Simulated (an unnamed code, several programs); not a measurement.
Cs2AgInCl6 built on the elpasolite prototype, relaxed with r2SCAN in the unnamed code (plane waves, PAW): the symmetry is Fm-3m (No. 225, cubic); conventional cell a = 10.518 Å, 29.09 Å³ an atom. Around Cs lie 12 Cl at 3.72 Å; around Ag lie 6 Cl at 2.72 Å; around In lie 6 Cl at 2.54 Å; around Cl lie 1 In at 2.54 Å and 1 Ag at 2.72 Å and 4 Cs at 3.72 Å. The cell was then scaled with its shape and fractional coordinates held, which makes it stiffer than a relaxed compression. Simulation only: spin-unpolarised, and no claim that this is the phase found in nature.

```tsv
V (Å³/atom)	E (meV/atom)
27.342	13.16
29.088	0.00
29.960	2.79
30.833	10.46
```

(1) Pass a cubic E = c₀ + c₁u + c₂u² + c₃u³, with u = V − 29.306 Å³, through these points.

(2) Where is the minimum, and what bulk modulus follows?

(3) Predict the energy and the pressure at the withheld volume, 28.215 Å³.

## Answers

(1) c₀ = 0.18, c₁ = +1.669, c₂ = 3.707, c₃ = -0.2578 (meV and Å³).

(2) dE/du = 0 at u = -0.220, so V₀ = 29.09 Å³. B = V₀ d²E/dV² = 29.09 × (2c₂ + 6c₃u) = 29.09 × 7.755 = 226 meV/Å³, and 1 meV/Å³ is 0.16022 GPa: 36 GPa. A third-order Birch-Murnaghan fit to all five points gives 29.08 Å³ and 36 GPa.

(3) With u = -1.091: E ≈ 3.11 meV and P = −dE/dV ≈ +1.18 GPa. The run gives 3.08 meV and, from its stress, +1.17 GPa.

Run times: 5 of the runs behind this (r2SCAN single point; inputs of 10 atoms) took 9.7 to 11 s of wall time each (median 10 s), on 2 threads of Arm Neoverse V2. Launch command: `dft run input.yaml --threads 2 --pin off --max-ram 3686MiB --backend cpu --events-out ev --progress --plain --runs-dir out`. The hosts were shared, and the unnamed code was a development build.
